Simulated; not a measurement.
Theory: DFT PBE, scalar-relativistic, plane waves, PAW. Several structures of Mg3Au from a search were relaxed, and the powder pattern of one of them was computed from 10° to 70° in 2θ (λ = 1.5406 Å).

Cu Kα1 powder pattern (kinematic, no thermal factors).
```tsv
2θ (°)	relative intensity
20.80	100
29.58	87
36.43	86
42.32	43
47.60	48
52.48	37
61.39	28
65.57	24
69.60	16
```

Question: Which structure gives it?
A.

```cif
data_structure
_symmetry_space_group_name_H-M 'Pmmn:1'
_symmetry_Int_Tables_number 59
_cell_length_a 4.8242
_cell_length_b 6.0665
_cell_length_c 5.2961
_cell_angle_alpha 90.000
_cell_angle_beta 90.000
_cell_angle_gamma 90.000
_cell_volume 154.99
loop_
_atom_site_label
_atom_site_type_symbol
_atom_site_symmetry_multiplicity
_atom_site_Wyckoff_symbol
_atom_site_fract_x
_atom_site_fract_y
_atom_site_fract_z
_atom_site_occupancy
Mg1 Mg 2 b 0.00000 0.50000 0.63517 1
Mg2 Mg 4 e 0.00000 0.24960 0.16872 1
Au1 Au 2 a 0.00000 0.00000 0.68803 1
```

B.

```cif
data_structure
_symmetry_space_group_name_H-M 'I4/mmm'
_symmetry_Int_Tables_number 139
_cell_length_a 4.3916
_cell_length_b 4.3916
_cell_length_c 7.9939
_cell_angle_alpha 90.000
_cell_angle_beta 90.000
_cell_angle_gamma 90.000
_cell_volume 154.17
loop_
_atom_site_label
_atom_site_type_symbol
_atom_site_symmetry_multiplicity
_atom_site_Wyckoff_symbol
_atom_site_fract_x
_atom_site_fract_y
_atom_site_fract_z
_atom_site_occupancy
Mg1 Mg 4 d 0.00000 0.50000 0.25000 1
Mg2 Mg 2 b 0.50000 0.50000 0.00000 1
Au1 Au 2 a 0.00000 0.00000 0.00000 1
```

C.

```cif
data_structure
_symmetry_space_group_name_H-M 'Pm-3m'
_symmetry_Int_Tables_number 221
_cell_length_a 4.2679
_cell_length_b 4.2679
_cell_length_c 4.2679
_cell_angle_alpha 90.000
_cell_angle_beta 90.000
_cell_angle_gamma 90.000
_cell_volume 77.74
loop_
_atom_site_label
_atom_site_type_symbol
_atom_site_symmetry_multiplicity
_atom_site_Wyckoff_symbol
_atom_site_fract_x
_atom_site_fract_y
_atom_site_fract_z
_atom_site_occupancy
Mg1 Mg 3 d 0.00000 0.00000 0.50000 1
Au1 Au 1 b 0.50000 0.50000 0.50000 1
```

Answer: C. Its strongest line, at 2θ = 20.80°, has d = λ/(2 sin θ) = 4.268 Å and is the (1 0 0) reflection of the conventional Pm-3m cell with a = 4.268 Å. The others have their strongest lines at 23.1° (I4/mmm); 38.9° (Pmmn). In energy it lies 15 meV/atom above the lowest of those shown.

These are computed cells and needn't be stable.

Run times: 3 of the runs behind this (PBE cell relaxation; inputs of 4 to 8 atoms) needed 9.7 s to 1.8 min of wall time each, on one thread of AMD EPYC 7R43 (Zen 3). Launch command: `dft run input.yaml --threads 1 --pin off --max-ram 2560MiB --backend cpu --events-out ev --progress --plain --runs-dir out`. The hosts were shared with other jobs. The program was a development build.
